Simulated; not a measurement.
# Is this LiGe structure stable?

The structure comes from a generated guess, relaxed at this level; another structure or a mixture of phases may lie lower.

These are results of DFT PBE, scalar-relativistic, plane waves, PAW, not measurements. The final run on the 4-atom cell used 420 eV, a Γ-centred 12×12×8 mesh, 0.10 eV smearing and no spin polarisation.

```cif
data_structure
_symmetry_space_group_name_H-M 'P 1'
_symmetry_Int_Tables_number 1
_cell_length_a 3.9941
_cell_length_b 3.9941
_cell_length_c 5.4202
_cell_angle_alpha 90.000
_cell_angle_beta 90.000
_cell_angle_gamma 120.000
_cell_volume 74.88
loop_
_atom_site_label
_atom_site_type_symbol
_atom_site_fract_x
_atom_site_fract_y
_atom_site_fract_z
_atom_site_occupancy
Li1 Li 0.33333 0.66667 0.86652 1
Li2 Li 0.66667 0.33333 0.13348 1
Ge1 Ge 0.33333 0.66667 0.38978 1
Ge2 Ge 0.66667 0.33333 0.61022 1
```

Energies over the elements count from the elements' standard structures at the same level, with no fitted energy shifts.

Task: These tests were run: energy against the elements; phonons on a 2×2×1 q mesh; elastic tensor. What do they show?

Result:

| test | result |
| --- | --- |
| energy against the elements | −0.25 eV/atom |
| phonons on a 2×2×1 q mesh | no imaginary mode on the mesh |
| elastic tensor | least eigenvalue 25 GPa |

It fails none of these tests. Other phases of the system weren't compared here, so this isn't yet thermodynamic stability.

The run for the phonons used a 12×12×8 k mesh and Fermi–Dirac smearing of 0.15 eV. The run for the elastic tensor used a 12×12×8 k mesh and Fermi–Dirac smearing of 0.15 eV.

Wall times, where recorded: PBE single point (4 atoms), 1.1 s; PBE cell relaxation (4 atoms), 17 s; PBE phonon run, 3.9 min; PBE elastic-constant run (4 atoms), 5.2 min. They ran on one thread of Intel Xeon 6975P-C (Granite Rapids). Launch command: `dft run input.yaml --threads 1 --pin off --max-ram 3072MiB --backend cpu --events-out ev --progress --plain --runs-dir out`. Each time covers all that its run computed. The hosts were shared, so the times are rough. The program was a development build.
